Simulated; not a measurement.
Method: DFT PBE, scalar-relativistic, plane waves, PAW. Several structures of TeO₅ were relaxed, and the powder pattern of one of them was computed from 10° to 70° in 2θ (λ = 1.5406 Å; lines under 1 % are left out).

Cu Kα1 powder pattern (kinematic, no thermal factors).
```json
{"2θ (°)": "17.36", "relative intensity": "100"}
{"2θ (°)": "19.71", "relative intensity": "66"}
{"2θ (°)": "21.56", "relative intensity": "36"}
{"2θ (°)": "26.17", "relative intensity": "10"}
{"2θ (°)": "26.38", "relative intensity": "49"}
{"2θ (°)": "32.98", "relative intensity": "12"}
{"2θ (°)": "34.48", "relative intensity": "37"}
{"2θ (°)": "35.14", "relative intensity": "4"}
{"2θ (°)": "35.62", "relative intensity": "23"}
{"2θ (°)": "38.85", "relative intensity": "64"}
{"2θ (°)": "40.03", "relative intensity": "5"}
{"2θ (°)": "40.61", "relative intensity": "8"}
{"2θ (°)": "41.03", "relative intensity": "3"}
{"2θ (°)": "43.80", "relative intensity": "32"}
{"2θ (°)": "43.93", "relative intensity": "10"}
{"2θ (°)": "44.34", "relative intensity": "3"}
{"2θ (°)": "48.45", "relative intensity": "6"}
{"2θ (°)": "48.96", "relative intensity": "5"}
{"2θ (°)": "50.06", "relative intensity": "30"}
{"2θ (°)": "53.84", "relative intensity": "7"}
{"2θ (°)": "53.85", "relative intensity": "1"}
{"2θ (°)": "54.30", "relative intensity": "6"}
{"2θ (°)": "54.64", "relative intensity": "5"}
{"2θ (°)": "57.01", "relative intensity": "10"}
{"2θ (°)": "57.35", "relative intensity": "21"}
{"2θ (°)": "57.90", "relative intensity": "2"}
{"2θ (°)": "60.82", "relative intensity": "5"}
{"2θ (°)": "61.25", "relative intensity": "5"}
{"2θ (°)": "61.78", "relative intensity": "12"}
{"2θ (°)": "62.51", "relative intensity": "11"}
{"2θ (°)": "63.78", "relative intensity": "2"}
{"2θ (°)": "64.70", "relative intensity": "14"}
{"2θ (°)": "65.53", "relative intensity": "9"}
{"2θ (°)": "65.94", "relative intensity": "5"}
{"2θ (°)": "67.47", "relative intensity": "3"}
{"2θ (°)": "68.26", "relative intensity": "5"}
{"2θ (°)": "69.17", "relative intensity": "2"}
```

Problem. Which structure gives it?
A. Space group R-3m (No. 166), trigonal, a = 5.731 Å, c = 7.193 Å. Te is surrounded by 6 O at 2.04 Å; O on a site of symmetry 3m is surrounded by 1 O at 1.18 Å; O on a site of symmetry 2/m has 2 Te at 2.04 Å.
B. Space group P-31m (No. 162), trigonal, a = 5.198 Å, c = 10.207 Å. Around Te lie 6 O at 1.97 Å and 3 Te at 3.00 Å; O on a site of symmetry 3 is surrounded by 1 O at 1.22 Å; around O on a site of symmetry m lie 2 Te at 1.97 Å.
C. Space group P4/mmm (No. 123), tetragonal, a = 4.136 Å, c = 3.996 Å. Around Te lie 6 O at 2.00–2.07 Å; around O on a site of symmetry 4mm lies 1 O at 1.19 Å; O on a site of symmetry mmm has 2 Te at 2.07 Å; 1 more site not described.

Solution. B. Its strongest line, at 2θ = 17.36°, has d = λ/(2 sin θ) = 5.103 Å and is the (0 0 2) reflection of the conventional P-31m cell with a = 5.198 Å, c = 10.207 Å. The others have their strongest lines at 21.7° (A); 31.1° (C).

The cells needn't be stable.
